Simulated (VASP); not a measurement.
Input of a VASP 6.6.1 run:

Contents of INCAR:

```
SYSTEM = H
ALGO = Normal ; EDIFF = 1E-7
ENCUT = 520 ; GGA = PE
ISIF = 2 ; ISMEAR = -1
LASPH = .TRUE. ; LCHARG = .FALSE.
LREAL = .FALSE. ; LWAVE = .FALSE.
NBANDS = 6 ; NELM = 80
PREC = Accurate ; SIGMA = 0.08
```

The input KPOINTS:

```
k-points
0
G
  16 16 16
  0 0 0
```

Contents of POSCAR:

```
H
1.0
    1.4665152179      0.0000000000      0.0000000000
    0.0000000000      1.4665152179      0.0000000000
    0.0000000000      0.0000000000      1.4665152179
H
1
Direct
    0.0000000000      0.0000000000      0.0000000000
```

Potentials or basis: VASP PAW PBE potentials, release 64 (H).

The run is started by

```bash
$ cat potpaw_PBE.64/H/POTCAR > POTCAR
$ mpirun -np 1 vasp_std > vasp.out
```

Q: What does it give for the pressure?

A: -2.4 GPa.

Q: What does it give for the band gap on the k mesh?

A: None (metal or under the smearing width).

The PBE single point behind this took 1 s (wall time) on one MPI rank of Intel Xeon 6975P-C (Granite Rapids). The host was shared with other jobs, which can slow a run.
